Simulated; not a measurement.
Structures of Sr$_{2}$Hf: which is lowest?

Plane-wave DFT with scalar-relativistic PAW potentials, cutoff 420 eV, Γ-centred meshes chosen by cell and gap, Gaussian smearing with energies taken to zero width. Every cell was relaxed (cell and atoms) in a run of its own, within the symmetry of its start. Functional: PBE.

Relaxed structures (starts from databases or built by putting these elements on another compound's sites):
A. P6/mmm, 3 atoms in the computed cell, a = 6.000 Å, c = 3.403 Å; sites (symmetry × multiplicity) Sr -6m2 × 2, Hf 6/mmm × 1; start: built
B. P6_3/mmc, 6 atoms in the computed cell, a = 3.679 Å, c = 18.621 Å; sites (symmetry × multiplicity) Sr 3m. × 4, Hf -6m2 × 2; start: built

Problem. Rank them by energy. Could pressure change the order?

Solution.
| structure | group | E − E(lowest) (meV/atom) | V (Å³/atom) | gap on mesh (eV) |
| --- | --- | --- | --- | --- |
| B | P6_3/mmc | 0.0 | 36.37 | 0.00 |
| A | P6/mmm | 163 | 35.36 | 0.00 |

B is lowest, 163 meV/atom under A. The two lowest differ in volume by under 3 %, too little for a first-order estimate of what pressure does to that pair (other pairs aren't weighed here); with rigid cells even 3 % in favour of the higher one would need about 24 GPa. Other structures may lie lower than all of these, and vibrations aren't counted.

Spin-orbit coupling is left out, which matters for the bands of heavy elements.

Of two timed runs behind this (PBE cell relaxation; inputs of 3 to 6 atoms), the shorter needed 99 s of wall time and the longer 1.7 min, on one thread of Arm Neoverse V1. Launch command: `dft run input.yaml --threads 1 --pin off --max-ram 2560MiB --backend cpu --events-out ev --progress --plain --runs-dir out`. The hosts were shared, so the times are rough. The program was a development build.
